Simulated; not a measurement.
Computed with an electronic-structure code, DFT PBE, scalar-relativistic, plane waves, PAW. Each cell gets a short relaxation within its symmetry: 420 eV, a coarse mesh through Γ, smearing of 0.2 eV, at most 16 steps to 0.08 eV/Å and 0.8 GPa. No spin polarisation. Energies are free energies per atom, good to about 0.1 eV/atom between metallic cells, end volumes are rough, and groups of ends are read at 0.1 Å.

Two trial cells of Nb3B5, not yet relaxed:

Cell 1.

```
Nb B
1.0
     5.81168    0.00000    0.00000
    -2.90584    5.03306    0.00000
     0.00000    0.00000    3.56538
Nb B
3 5
Direct
  0.00000 0.66407 0.00000
  0.33593 0.33593 0.00000
  0.66407 0.00000 0.00000
  0.66667 0.33333 0.50000
  0.33333 0.66667 0.50000
  0.00000 0.31773 0.50000
  0.31773 0.00000 0.50000
  0.68227 0.68227 0.50000
```

Cell 2.

```
Nb B
1.0
     5.40000    0.00000    0.00000
    -2.70000    4.67654    0.00000
     0.00000    0.00000    3.30000
Nb B
3 5
Direct
  0.66670 0.66670 0.50000
  0.33330 0.00000 0.50000
  0.00000 0.33330 0.50000
  0.00000 0.66670 0.00000
  0.33333 0.66667 0.00000
  0.33330 0.33330 0.00000
  0.66667 0.33333 0.00000
  0.66670 0.00000 0.00000
```

Question: Which is lower as given, and which after relaxing?

Answer: As given, cell 2 is lower by 0.50 eV/atom. Relaxed, both fall into the same structure. Cell 1 goes from P-62m at 13.0 Å³/atom to P-62m at 10.2 Å³/atom and gains 0.50 eV/atom. Cell 2 goes from P-62m at 10.4 Å³/atom to P-62m at 10.2 Å³/atom and gains 0.02 eV/atom. The closest pair in cell 1 goes from B–B at 1.98 Å to B–B at 1.77 Å. The closest pair in cell 2 goes from B–B at 1.80 Å to B–B at 1.77 Å. At the end, in cell 1: Nb has 10 B at 2.40–2.43 Å; B on a site of symmetry -6 has 3 B at 1.77 Å and 6 Nb at 2.43 Å; B on a site of symmetry m2m has 2 B at 1.77 Å and 6 Nb at 2.40–2.42 Å.

Of two of the runs behind this (PBE cell relaxation; inputs of 8 atoms), the shorter took 16 s of wall time and the longer 19 s, on one thread of Intel Xeon Platinum 8175M (Skylake/Cascade Lake). Launch command: `dft run input.yaml --threads 1 --pin off --max-ram 2560MiB --backend cpu --events-out ev --progress --plain --runs-dir out`. The hosts were shared, and the program was a development build.
